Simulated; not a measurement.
Density of states of a AlBiO₄ cell (elements on a fluorite lattice, relaxed), per eV and atom, broadened by Gaussian smearing of width 0.1 eV and averaged over bins of 0.4 eV, from 8 eV under the Fermi level at most up to where the solved bands end.

Level of theory: DFT PBE, scalar-relativistic, plane waves, PAW.

Plane waves to 420 eV, a k mesh through Γ of 6×6×6 on the computed 18-atom cell and Gaussian smearing (0.10 eV); no spin polarisation.

```yaml
crystal:
  lattice:
    - [5.65041, 2.74928, -3.17983]
    - [2.42173, 5.42692, 2.30123]
    - [4.87451, -2.51135, 1.86596]
  atoms:
    - { symbol: O, position: [0.38953, 0.25087, 0.63103] }
    - { symbol: O, position: [0.80030, 0.77871, 0.67553] }
    - { symbol: O, position: [0.91473, 0.36489, 0.04540] }
    - { symbol: O, position: [0.36864, 0.55055, 0.23901] }
    - { symbol: O, position: [0.62727, 0.03550, 0.11405] }
    - { symbol: O, position: [0.14202, 0.89266, 0.57831] }
    - { symbol: O, position: [0.31252, 0.97498, 0.98752] }
    - { symbol: O, position: [0.66750, 0.39849, 0.76005] }
    - { symbol: O, position: [0.85424, 0.07962, 0.34602] }
    - { symbol: O, position: [0.09412, 0.38010, 0.38767] }
    - { symbol: O, position: [0.63394, 0.70123, 0.38163] }
    - { symbol: O, position: [0.09957, 0.63521, 0.91938] }
    - { symbol: Al, position: [0.64294, 0.96845, 0.46302] }
    - { symbol: Al, position: [0.82549, 0.38214, 0.42008] }
    - { symbol: Al, position: [0.14625, 0.58713, 0.56429] }
    - { symbol: Bi, position: [0.99419, 0.01344, 0.94488] }
    - { symbol: Bi, position: [0.34559, 0.31684, 0.01005] }
    - { symbol: Bi, position: [0.61230, 0.67996, 0.01649] }
```

```tsv
E − E_F (eV)	total	O 2p	Bi 6p	Al 3p	Bi 6s
-7.85	0.019	0.005	0.000	0.000	0.009
-7.45	0.001	0.000	0.000	0.000	0.000
-7.05	0.000	0.000	0.000	0.000	0.000
-6.65	0.001	0.001	0.000	0.000	0.000
-6.25	0.164	0.120	0.016	0.003	0.001
-5.85	0.345	0.253	0.034	0.008	0.002
-5.45	0.409	0.303	0.054	0.016	0.002
-5.05	0.543	0.406	0.074	0.025	0.003
-4.65	0.555	0.422	0.067	0.028	0.004
-4.25	0.544	0.422	0.059	0.029	0.003
-3.85	0.502	0.403	0.041	0.030	0.003
-3.45	0.534	0.446	0.032	0.029	0.002
-3.05	0.552	0.473	0.025	0.028	0.003
-2.65	0.596	0.528	0.022	0.022	0.003
-2.25	0.743	0.683	0.016	0.018	0.003
-1.85	0.916	0.866	0.012	0.011	0.003
-1.45	0.990	0.950	0.008	0.007	0.003
-1.05	0.813	0.786	0.005	0.004	0.003
-0.65	0.596	0.578	0.003	0.003	0.002
-0.25	0.354	0.342	0.003	0.001	0.002
0.15	0.026	0.022	0.000	0.000	0.003
0.55	0.085	0.061	0.001	0.001	0.017
0.95	0.258	0.177	0.003	0.002	0.063
1.35	0.266	0.178	0.005	0.002	0.070
1.75	0.204	0.137	0.004	0.001	0.054
2.15	0.001	0.001	0.000	0.000	0.000
2.55	0.000	0.000	0.000	0.000	0.000
2.95	0.000	0.000	0.000	0.000	0.000
3.35	0.000	0.000	0.000	0.000	0.000
3.75	0.000	0.000	0.000	0.000	0.000
4.15	0.000	0.000	0.000	0.000	0.000
4.55	0.000	0.000	0.000	0.000	0.000
4.95	0.013	0.002	0.008	0.001	0.000
5.35	0.272	0.048	0.160	0.012	0.003
5.75	0.298	0.048	0.163	0.016	0.003
```

The columns after the total are the largest Löwdin projections on the valence shells of the potentials, so they needn't add up, and the weight of a shell that a potential lacks goes to other orbitals. The cell has no gap on the mesh.

Spin-orbit coupling is left out, which matters for the bands of heavy elements.

Cost: 2 runs of about 4.5 core-minutes in all (earlier runs that led there not counted), on AMD EPYC 9R45 (Zen 5) (shared hosts).